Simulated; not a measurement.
Theory: DFT PBE, scalar-relativistic, plane waves, PAW. All cells share a 420 eV cutoff and Γ-centred k meshes spaced at most about 0.3 Å⁻¹ (2π included). No spin polarisation.

All energies are static (0 K, no zero-point motion).

Two relaxed structures of Mg2ZnS3:

A.

```xyz
6
Lattice="3.6728 0.0000 0.0000 -1.8364 3.1808 0.0000 0.0000 0.0000 8.9772" Properties=species:S:1:pos:R:3 pbc="T T T"
Mg    1.8364    1.0603    7.4637
Mg    0.0000    2.1205    1.5135
Zn    0.0000    0.0000    4.4886
S     0.0000    2.1205    5.9337
S     1.8364    1.0603    3.0435
S     0.0000    0.0000    0.0000
```

B.

```xyz
6
Lattice="-1.9819 1.9819 8.4381 1.9819 -1.9819 8.4381 1.9819 1.9819 -8.4381" Properties=species:S:1:pos:R:3 pbc="T T T"
Mg    0.0000    0.0000   14.1104
Mg    0.0000    0.0000    2.7658
Zn    0.0000    0.0000    8.4381
S     1.9819    0.0000    7.1207
S     1.9819    0.0000    1.3174
S     0.0000    1.9819    4.2190
```

**Question.** Which would you expect to be lower, and how large is the difference?

**Answer.** B is lower, by 99 meV/atom. A has Mg and Zn ordered on rock salt sites, space group P-3m1 (No. 164), 17.5 Å³/atom and a gap of 1.57 eV on its mesh; B has Mg and Zn ordered on zinc blende sites, space group I-4m2 (No. 119), 22.1 Å³/atom and a gap of 2.78 eV. Counting S atoms around Mg and Zn (those within 1.25 times the shortest such distance or 1.15 times the sum of covalent radii, 1.27 where that leaves under three), A has Mg 6, Zn 6 and B has Mg 4, Zn 4. The lower one is the more open, so pressure narrows the difference. Both come from invented guesses. The lowest form computed isn't among them: it has Mg and Zn ordered on wurtzite sites, space group Cmc2_1 (No. 36), 22.1 Å³/atom and lies 7 meV/atom below the best shown.

Kohn–Sham gaps at this level usually fall short of measured ones. Cells relaxed within their symmetry can be saddle points. Some types were kept out of the candidates beforehand, so the set may lack a known form.
